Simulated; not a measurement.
Pressure against volume in ScGa2N3

It was reached by relaxing an invented guess, and it needn't be the stable form of this composition.

Level of theory: DFT PBE, scalar-relativistic, plane waves, PAW. Cutoff 420 eV, Γ-centred 6×6×4 mesh (12-atom cell), Gaussian smearing of 0.02 eV, no spin polarisation.

```cif
data_structure
_symmetry_space_group_name_H-M 'Cmc2_1'
_symmetry_Int_Tables_number 36
_cell_length_a 10.0051
_cell_length_b 5.7743
_cell_length_c 5.2438
_cell_angle_alpha 90.000
_cell_angle_beta 90.000
_cell_angle_gamma 90.000
_cell_volume 302.94
loop_
_atom_site_label
_atom_site_type_symbol
_atom_site_symmetry_multiplicity
_atom_site_Wyckoff_symbol
_atom_site_fract_x
_atom_site_fract_y
_atom_site_fract_z
_atom_site_occupancy
Sc1 Sc 4 a 0.00000 0.82484 0.50605 1
Ga1 Ga 8 b 0.66985 0.16613 0.99784 1
N1 N 8 b 0.67594 0.15532 0.62178 1
N2 N 4 a 0.00000 0.17993 0.59972 1
```

The cell was set to several volumes, with shape and atoms relaxed at each where symmetry leaves them free. Pressure is positive in compression, and energies count from the lowest row.

```
row  V (Å³/atom)  P (GPa)  ΔE (meV/atom)  gap on mesh (eV)
  1       11.108    25.73          110.2              3.11
  2       11.487    17.92           58.8              3.29
  3       11.865        ?              ?                 ?
  4       12.244     5.10            5.9              3.10
  5       12.623     0.00            0.0              2.92
  6       13.001    -4.38            5.3              2.74
  7       13.380    -8.11           20.2              2.58
  8       13.885   -12.25           52.5              2.37
```

Task: Find B = −V·ΔP/ΔV from rows 4 and 6 and from rows 1 and 2, and from the two its slope B′ and its value B0 at zero pressure.

Result: Rows 4 and 6 give −(12.244 + 13.001)/2 × (-4.38 − (5.10))/(13.001 − 12.244) = 158.1 GPa at a mean pressure of 0.36 GPa. Rows 1 and 2 give −(11.108 + 11.487)/2 × (17.92 − (25.73))/(11.487 − 11.108) = 232.8 GPa at a mean pressure of 21.83 GPa. So B′ = (232.8 − 158.1)/(21.83 − (0.36)) = 3.48 and B0 = 158.1 − 3.48 × (0.36) = 156.8 GPa. A third-order Birch–Murnaghan fit to all the energies gives B0 = 156.7 GPa and B′ = 4.0.

Task: Estimate the pressure and energy of row 3.

Result: From row 5, V0 = 12.623 × (1 + (0.00)/156.8) = 12.623 Å³/atom. Murnaghan's form P = (B0/B′)·[(V0/V)^B′ − 1] gives (156.8/3.48) × [(12.623/11.865)^3.48 − 1] = 10.84 GPa; the computed pressure is 11.05 GPa, so the estimate is off by -0.21 GPa. The work of compression from row 4, with the mean of the two pressures, gives ΔE = 5.9 + (10.84 + 5.10)/2 × (12.244 − 11.865)/160.2 × 1000 = 24.8 meV/atom (1 eV/Å³ = 160.2 GPa); the computed value is 24.8 meV/atom.

Task: Fit the gap against pressure through the other rows and estimate it at the computed pressure of row 3.

Result: Over the 7 rows the mean pressure is 3.4300 GPa and the mean gap is 2.873 eV. The sums of products of deviations are S_xx = 1162 and S_xy = 23.85, so the slope is 23.85/1162 = 0.02052 (r = 0.87, rms misfit 0.15 eV). At 11.05 GPa the line gives 2.873 + (0.02052) × (11.05 − 3.4300) = 3.03 eV. The computed value is 3.27 eV, so the line is off by -0.24 eV, more than the largest miss among the fitted rows (0.22 eV). The rows follow a line poorly: the gap bends, or the lowest transition changes along the series.

Kohn–Sham gaps at this level usually fall short of measured ones. All volumes keep the k mesh of the relaxed cell. A later test with randomly moved atoms came back to the same energy, though modes that don't fit the test's cell weren't probed.

Wall time of the runs with 12 atoms in the input, where recorded: PBE cell relaxation (2 runs), 67 s to 4.7 min each; PBE fixed-volume relaxation (7 runs), 3.4 to 5.7 min each. They ran on one thread of AMD EPYC 7R43 (Zen 3). Launch command: `dft run input.yaml --threads 1 --pin off --max-ram 2560MiB --backend cpu --events-out ev --progress --plain --runs-dir out`. The times give a sense of scale, and aren't a controlled comparison. The hosts were shared, so the times are rough. The program was a development build.
